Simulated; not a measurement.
## Relaxation: RhO2

The input file (plane waves):

```yaml
crystal:
  lattice:
    - [4.482243, 0.0, 0.0]
    - [0.0, 4.482243, 0.0]
    - [0.0, 0.0, 3.134575]
  atoms:
    - { symbol: Rh, position: [0.0, 0.0, 0.0] }
    - { symbol: Rh, position: [0.5, 0.5, 0.5] }
    - { symbol: O, position: [0.3077, 0.3077, 0.0] }
    - { symbol: O, position: [0.1923, 0.8077, 0.5] }
    - { symbol: O, position: [0.6923, 0.6923, 0.0] }
    - { symbol: O, position: [0.8077, 0.1923, 0.5] }
  symmetry: { tolerance: 0.0003 }
kpoints:
  mp_grid: { grid: [4, 4, 6], shift: [0, 0, 0] }
magnetization:
  spin_polarized: false
scf:
  occupations: { method: cold, width: 0.001 }
hamiltonian:
  pseudopotentials: { kind: paw }
  xc: pbe
basis:
  ecutwfc: 420
output:
  forces: true
  stress: true
  eigenvalues: true
  write_density: true
  write_potential: true
  elf: true
  volumetric_format: npy
relax:
  max_steps: 40
  cell: {}
accuracy: high
```

Launch command:

```bash
dft run input.yaml --threads 1 --pin off --max-ram 2560MiB --backend cpu --events-out ev --progress --plain --runs-dir out
```

Origin of the cell: a known structure type with other elements, at an estimated volume, so it need not be a known compound.

Output (shortened):

```
SCF iter   1: F=—  HF=-15070.419266 eV  Δρ=2.92e-3  dr2=1.45e-3
SCF iter   2: F=—  HF=-15070.421719 eV  S|Δr|=    0.00e0  Δρ=8.05e-4  dr2=1.97e-4  defer=24
SCF iter   3: F=—  HF=-15070.421755 eV  S|Δr|=    0.00e0  Δρ=5.60e-4  dr2=1.31e-4  defer=24
SCF iter   4: F=—  HF=-15070.421752 eV  S|Δr|=    0.00e0  Δρ=4.77e-4  dr2=1.14e-4  defer=24
SCF iter   5: F=—  HF=-15070.421747 eV  S|Δr|=    0.00e0  Δρ=4.57e-4  dr2=1.00e-4  defer=24
SCF iter   6: F=—  HF=-15070.421748 eV  S|Δr|=    0.00e0  Δρ=3.87e-4  dr2=9.70e-5  defer=24
SCF iter   7: F=—  HF=-15070.421770 eV  S|Δr|=    0.00e0  Δρ=2.72e-4  dr2=3.91e-5  defer=24
SCF iter   8: F=—  HF=-15070.421770 eV  S|Δr|=    0.00e0  Δρ=5.83e-5  dr2=1.99e-6  defer=24
SCF iter   9: F=-15070.421771 eV  HF=-15070.421771 eV  S|Δr|=    0.00e0  Δρ=1.11e-5  dr2=5.07e-8
relax step   1: F+E_penalty+E_count = -15070.421771 eV  Δ(F+E_penalty+E_count) = +0.000e0 eV  max|allowed force component| = 2.340e-2 eV/Å  Δτ_max = 0.0000 Å  P = +2.131 GPa  Ω = 62.975 Å³  ( […]
relax step   2: F+E_penalty+E_count = -15070.432739 eV  Δ(F+E_penalty+E_count) = -1.097e-2 eV  max|allowed force component| = 6.529e-2 eV/Å  Δτ_max = 0.0085 Å  P = +0.430 GPa  Ω = 63.547 Å³ […]
relax step   3: F+E_penalty+E_count = -15070.432917 eV  Δ(F+E_penalty+E_count) = -1.787e-4 eV  max|allowed force component| = 2.130e-2 eV/Å  Δτ_max = 0.0028 Å  P = -0.019 GPa  Ω = 63.664 Å³ […]
relax step   4: F+E_penalty+E_count = -15070.432974 eV  Δ(F+E_penalty+E_count) = -5.690e-5 eV  max|allowed force component| = 1.688e-4 eV/Å  Δτ_max = 0.0011 Å  P = +0.002 GPa  Ω = 63.666 Å³ […]
relax step   5: F+E_penalty+E_count = -15070.437852 eV  Δ(F+E_penalty+E_count) = -4.877e-3 eV  max|allowed force component| = 7.944e-5 eV/Å  Δτ_max = 0.0000 Å  P = +0.122 GPa  Ω = 63.666 Å³  stress off target by 2.09e-1 GPa […]
relax step   6: F+E_penalty+E_count = -15070.437685 eV  Δ(F+E_penalty+E_count) = +1.661e-4 eV  max|allowed force component| = 2.496e-5 eV/Å  Δτ_max = 0.0003 Å  P = +0.007 GPa  Ω = 63.706 Å³ […]
relax step   7: F+E_penalty+E_count = -15070.438050 eV  Δ(F+E_penalty+E_count) = -3.649e-4 eV  max|allowed force component| = 5.076e-5 eV/Å  Δτ_max = 0.0000 Å  P = +0.009 GPa  Ω = 63.706 Å³  stress off target by 1.62e-2 GPa […]
SCF 7 converged in 8 iterations: F = -15070.438050 eV  dr2 = 2.58e-11
basis re-selected at this cell: Δ(F+E_penalty+E_count) = -3.649e-4 eV, ΔP = +0.002 GPa vs the last step (what re-selecting the basis moved, of the pressure what is left beyond the Pulay corre […]
SCF converged after 8 iterations
Stability not checked: this state was not tested for a lower state beside it, because cold or Methfessel-Paxton smearing, or corrected tetrahedra, fill the levels in a way that the test cannot read (fill_not_monotonic; […]
Free energy (F): -15070.438050 eV
Harris-Foulkes:  -15070.438050 eV  (|F-HF|=1.46e-11)
Internal energy: -15070.438032 eV  (E = F + TS)
E sigma→0 (E₀):  -15070.438044 eV
Entropy (-TS):   -0.000018 eV (-0.003 meV/atom)
Fermi energy:    12.280309 eV
--- Per-component energies (eV) ---
  E_band       = -466.512611
  E_kinetic    = 1834.557505
  E_local      = -5540.679320  (includes V_loc(G=0)·N_el)
  E_nonlocal   = 897.340171
  E_hartree    = 1973.447546
  E_xc         = -733.188478
  E_vxc        = -926.226281  (∫ρ·V_xc dr)
  E_paw        = -7801.975129  (= ΣΔE_a)
  E_vpaw       = -678.411566  (= ΣTr[D̂ρ^β])
  E_aug_tail   = 0.011849  (compensation charges beyond the density's cutoff)
  E_ewald      = -5699.952176
  E_smearing   = -0.000018  (= −TS)
  Σ components = -15070.438050   (vs F -15070.438050, Δ=0.00e0)
--- Forces (eV/Å), atoms counted from 1 ---
  atom   1  Rh     0.000000     0.000000     0.000000
  atom   2  Rh    -0.000000     0.000000     0.000000
  atom   3  O     -0.000051    -0.000051     0.000000
  atom   4  O      0.000051    -0.000051     0.000000
  atom   5  O      0.000051     0.000051     0.000000
  atom   6  O     -0.000051     0.000051     0.000000
  max |Σ_I F_I| component: 6.51e-18 eV/Å
--- Stress (GPa, compression-positive) ---
        0.016189       0.000000       0.000000
        0.000000       0.016189       0.000000
        0.000000       0.000000      -0.005947
  P = ⅓ Tr σ = 0.0088 GPa (0.088 kbar)
--- Relaxed structure (5 steps of the walk, 5 accepted, 2 SCFs on fresh bases) ---
  F+E_penalty+E_count = -15070.438050 eV   max|allowed force component| = 5.076e-5 eV/Å   (the final SCF, on the basis selected at the relaxed cell)
  cell:  # Å, volume = 63.7060 Å³
    - [4.526183, 0.0, 0.0]
    - [0.0, 4.526183, 0.0]
    - [0.0, 0.0, 3.109684]
  atoms:
    - { symbol: Rh, position: [0.0, 0.0, 0.0] }
    - { symbol: Rh, position: [0.500000, 0.500000, 0.500000] }
    - { symbol: O, position: [0.306923, 0.306923, 0.0] }
    - { symbol: O, position: [0.193077, 0.806923, 0.500000] }
    - { symbol: O, position: [0.693077, 0.693077, 0.0] }
    - { symbol: O, position: [0.806923, 0.193077, 0.500000] }
```

Caveats: no moments, though an odd count or open d shells may carry them; the k mesh is coarse if the cell is a metal; the relaxation held the start's symmetry, so the end may be a saddle point.

Time: 14 s on 1 thread of Intel(R) Xeon(R) 6975P-C (Granite Rapids) (shared host), peak memory 0.4 GiB, from the program's own first density.
